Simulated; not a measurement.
Zincblende YSb (r2SCAN geometry), in the program:

Space group F-43m (No. 216). a = 6.937 Å, b = 6.937 Å, c = 6.937 Å, α = 90.00°, β = 90.00°, γ = 90.00°
```
atom  site  symmetry       x       y       z
   Y    4a      -43m  0.0000  0.0000  0.0000
  Sb    4d      -43m  0.2500  0.2500  0.7500
```

G0W0@PBE with 457 empty bands, a screening cutoff of 180 eV and a 4×4×4 mesh (PAW, contour deformation) gives 2.182 eV over the mesh points, from a PBE gap of 1.458 eV; it sums over 470 bands with 459 plane waves in the screening and a wave cutoff of 420 eV. G0W0 here is at a finite number of bands, screening cutoff and k mesh, not at the basis limit. Spin-unpolarised throughout. Whether this structure exists isn't addressed.

Q: Another run gave a Kohn-Sham gap of 1.457 eV and a G0W0 gap of 2.174 eV, summing over 470 bands with 459 plane waves in the screening and a wave cutoff of 1088 eV. What was changed?

A: Potentials of the kind norm-conserving. The wave cutoff gives it away.

Q: Estimate the gap with starting point HSE06.

A: 2.487 eV (+0.305 eV), from a Kohn-Sham gap of 2.101 eV.

Q: Estimate the gap with mesh 6×6×6, empty bands 135, screening cutoff 80 eV.

A: 2.091 eV (-0.091 eV), from a Kohn-Sham gap of 1.458 eV.

Spin-orbit coupling is left out, which matters wherever the heavy atoms make up the band edges.

Timing: 4 timed runs behind this (inputs of 2 atoms) needed 15 to 70 s of wall time each, on one NVIDIA H100 GPU, with 2 threads of AMD EPYC 7R13 (Zen 3). The hosts were shared, and the program was a development build.
